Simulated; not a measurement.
Computed with an electronic-structure code, DFT PBE, scalar-relativistic, plane waves, PAW. Cutoff 420 eV, Γ-centred meshes of about 0.25 Å⁻¹ or finer for metals and 0.3 Å⁻¹ for insulators (2π included), Gaussian smearing. No spin polarisation.

These are static total energies at zero pressure.

Two relaxed structures of Ta₂Nb₃B:

1.

```
CELL_PARAMETERS angstrom
3.24652 0.00000 0.00000
0.00000 3.24652 0.00000
0.00000 0.00000 9.16311
ATOMIC_POSITIONS crystal
Ta 0.00000 0.00000 0.31639
Ta 0.00000 0.00000 0.68361
Nb 0.50000 0.50000 0.13393
Nb 0.50000 0.50000 0.50000
Nb 0.50000 0.50000 0.86607
B 0.00000 0.00000 0.00000
```

2.

```
CELL_PARAMETERS angstrom
3.24277 0.00000 0.00000
0.00000 3.24277 0.00000
0.00000 0.00000 9.18440
ATOMIC_POSITIONS crystal
Ta 0.00000 0.00000 0.03127
Ta 0.50000 0.50000 0.48512
Nb 0.00000 0.00000 0.66834
Nb 0.00000 0.00000 0.30359
Nb 0.50000 0.50000 0.85121
B 0.50000 0.50000 0.16047
```

Problem. Which arrangement of the elements on these sites is preferred, and by what margin?

Solution. Cell 1 is lower, by 14 meV/atom. The two share one framework of sites and differ in which element sits where. Cell 1 has space group P4/mmm (No. 123), 16.1 Å³/atom and no gap on its mesh; cell 2 has space group P4mm (No. 99), 16.1 Å³/atom and no gap. Counting Nb or Ta atoms around B (for each partner element, those within 1.25 times its shortest distance or 1.15 times the sum of covalent radii, where it is the nearest in units of that sum or under 1.3), cell 1 and cell 2 both have B 10. Both come from trial cells of a structure search, whose lowest cell (I4/mmm, 16.7 Å³/atom) lies 67 meV/atom below the lower of the two.

For metals, differences of a few meV/atom aren't resolved. These runs have no spin–orbit coupling, which can matter for Ta. Trial moments fell under 0.15 μB along the way in P4/mmm and P4mm; another start might hold them. With atoms moved at random, cell 1 and cell 2 came back.

Wall time of the runs with 6 atoms in the input, where recorded: PBE single point (2 runs), 8.5 to 12 s each; PBE cell relaxation (3 runs), 49 s to 2.4 min each. They ran on one thread of Intel Xeon 6975P-C (Granite Rapids). Launch command: `dft run input.yaml --threads 1 --pin off --max-ram 2560MiB --backend cpu --events-out ev --progress --plain --runs-dir out`. The times give a sense of scale, and aren't a controlled comparison. The hosts were shared, so the times are rough. The program was a development build.
